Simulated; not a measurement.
## Calculated with an electronic-structure code: ThGe₂Pd₂, settings compared

Launch command:

```bash
dft run input.yaml --threads 1 --pin off --max-ram 2560MiB --backend cpu --events-out ev --progress --plain --runs-dir out
```

input.yaml:

```yaml
crystal:
  lattice:
    - [0.0, 4.31963, 0.0]
    - [4.31963, 0.0, 0.0]
    - [2.159815, 2.159815, -4.978723]
  atoms:
    - { symbol: Ge, position: [0.375, 0.375, 0.25] }
    - { symbol: Ge, position: [0.625, 0.625, 0.75] }
    - { symbol: Th, position: [0.0, 0.0, 0.0] }
    - { symbol: Pd, position: [0.75, 0.25, 0.5] }
    - { symbol: Pd, position: [0.25, 0.75, 0.5] }
  symmetry: { tolerance: 0.0003 }
kpoints:
  mp_grid: { grid: [5, 5, 5], shift: [0, 0, 0] }
magnetization:
  spin_polarized: false
scf:
  occupations: { method: gaussian, width: 0.043 }
hamiltonian:
  pseudopotentials: { kind: paw }
  xc: r2scan
basis:
  ecutwfc: 500
output:
  forces: true
  stress: true
  eigenvalues: true
```

Origin of the cell: a known structure type with other elements, at an estimated volume, so it need not be a known compound.

Output of this run (shortened):

```
Pseudopotentials: kind: paw
Pseudopotential: Ge, paw, valence charge 14, recommended cutoff 500 eV (meta_gga), Ge.paw
Pseudopotential: Th, paw, valence charge 12, recommended cutoff 500 eV (meta_gga), Th.paw
Pseudopotential: Pd, paw, valence charge 18, recommended cutoff 500 eV (meta_gga), Pd.paw
Functional definition: r2SCAN
  exchange = r2scan_x(k0 = k0, k1 = k1, a1 = a1)
  correlation = r2scan_c
Crystal: 5 atoms, lattice volume = 92.899 Å³
Basis set: ecut = 500 eV, 2339 PW (Γ), exchange–correlation on 128×128×180 points (64 copies of the dense FFT grid, shifted against one another)
Bands: 46, of which v1, the nominal top of the filled ones, is band 38 counted from 1 (37 counted from 0)
Symmetry: 16 space group operations
[… 11 lines left out …]
Initial density: superposition of atomic densities (neutral atoms: chi_scale 0, normalization atom), corrected by the library's trained network
Functional: x = r2scan, c = r2scan; τ floored in thin density (d = 2e-4 eV/Å³)
SCF iter   1: F=—  HF=-35825.991450 eV  Δρ=1.50e-2  dr2=4.46e-1  dr2_τ=4.12e-2  defer=5
SCF iter   2: F=—  HF=-35825.996267 eV  Δρ=7.75e-3  dr2=3.63e-2  dr2_τ=1.05e-2  defer=53
SCF iter   3: F=—  HF=-35825.993168 eV  Δρ=2.90e-3  dr2=1.06e-2  dr2_τ=5.26e-4  defer=35
SCF iter   4: F=—  HF=-35825.992593 eV  Δρ=1.07e-3  dr2=6.94e-4  dr2_τ=3.78e-5  defer=35
SCF iter   5: F=—  HF=-35825.992861 eV  Δρ=3.25e-4  dr2=9.76e-5  dr2_τ=4.21e-6  defer=35
SCF iter   6: F=—  HF=-35825.992928 eV  Δρ=1.21e-4  dr2=2.18e-5  dr2_τ=5.19e-7  defer=35
SCF iter   7: F=—  HF=-35825.992947 eV  Δρ=4.16e-5  dr2=3.17e-6  dr2_τ=1.29e-7  defer=35
SCF iter   8: F=—  HF=-35825.992948 eV  Δρ=1.14e-5  dr2=1.45e-7  dr2_τ=1.67e-9  defer=35
SCF iter   9: F=-35825.992948 eV  HF=-35825.992948 eV  Δρ=2.18e-6  dr2=5.96e-9  dr2_τ=1.61e-10
SCF 1 converged in 9 iterations: F = -35825.992948 eV  dr2 = 5.96e-9
SCF converged after 9 iterations
Free energy (F): -35825.992948 eV
Harris-Foulkes:  -35825.992948 eV  (|F-HF|=5.51e-9)
Internal energy: -35825.991466 eV  (E = F + TS)
E sigma→0 (E₀):  -35825.992207 eV
Entropy (-TS):   -0.001482 eV (-0.296 meV/atom)
Fermi energy:    16.675443 eV
--- Per-component energies (eV) ---
  E_band       = -539.170850
  E_kinetic    = 1482.422482
  E_local      = -9625.231431  (includes V_loc(G=0)·N_el)
  E_nonlocal   = 1429.791076
  E_hartree    = 4157.748081
  E_xc         = -835.752497
  E_vxc        = -803.595460  (∫ρ·V_xc dr)
  E_paw        = -23688.122765  (= ΣΔE_a)
  E_vpaw       = -1390.891916  (= ΣTr[D̂ρ^β])
  E_aug_tail   = 0.000252  (compensation charges beyond the density's cutoff)
  E_vtau       = 52.835366  (kinetic-family band-sum trace: ∫τ·v_τ [+ j·A + Jᵃ·Aᵃ] dr)
  E_ewald      = -8743.918758
  E_core_change = -2.927905  (= ΣΔE_core)
  E_smearing   = -0.001482  (= −TS)
  Σ components = -35825.992948   (vs F -35825.992948, Δ=0.00e0)
--- Forces (eV/Å), atoms counted from 1 ---
  atom   1  Ge     0.000000     0.000000     0.479522
  atom   2  Ge     0.000000     0.000000    -0.479522
  atom   3  Th    -0.000000     0.000000     0.000000
  atom   4  Pd     0.000000     0.000000    -0.000000
  atom   5  Pd     0.000000     0.000000     0.000000
  max |Σ_I F_I| component: 0.0 eV/Å
--- Stress (GPa, compression-positive) ---
        3.534185       0.000000       0.000000
        0.000000       3.534185       0.000000
        0.000000       0.000000       3.373823
  P = ⅓ Tr σ = 3.4807 GPa (34.807 kbar)
```

The same input was run again with these changes:

1. `scf.mixing.preconditioner` default → ldos
2. `scf.algorithm` default → density_mixing; `scf.initial_density.chi_scale` default → 0.3
3. `crystal.symmetry` { tolerance: 0.0003 } → { detect: false }; `hamiltonian.dispersion` default → d4
4. `magnetization` { spin_polarized: false } → { spin_polarized: true, initial_magnetization: 15 }; `scf.max_iter` default → 60; typed moments: none

```
 run        end  SCF iterations  P (GPa)  max force component (eV/Å)  gap on mesh (eV)  moment (μB)  ΔE(σ→0) (meV/atom)
base  converged               9     3.48                       0.480              none            –                   0
   1  converged               9     3.48                       0.480              none            –                0.00
   2  converged              16     3.48                       0.480              none            –                0.00
   3  converged              10     2.25                       0.483              none            –                   –
   4  converged              19     3.48                       0.480              none         0.00                0.00
```

Energies are compared only where functional, datasets, charge and starting cell are the same.

Caveats of the base run: no spin-orbit coupling, though heavy elements are present; the k mesh is coarse if the cell is a metal.

Run 4: a starting moment was lost; typed moments were cut to what the open shells hold.

Time of the base run: 8.4 s on 1 thread of Intel(R) Xeon(R) 6975P-C (Granite Rapids), on a shared host, peak memory 0.74 GiB, from the program's own first density.
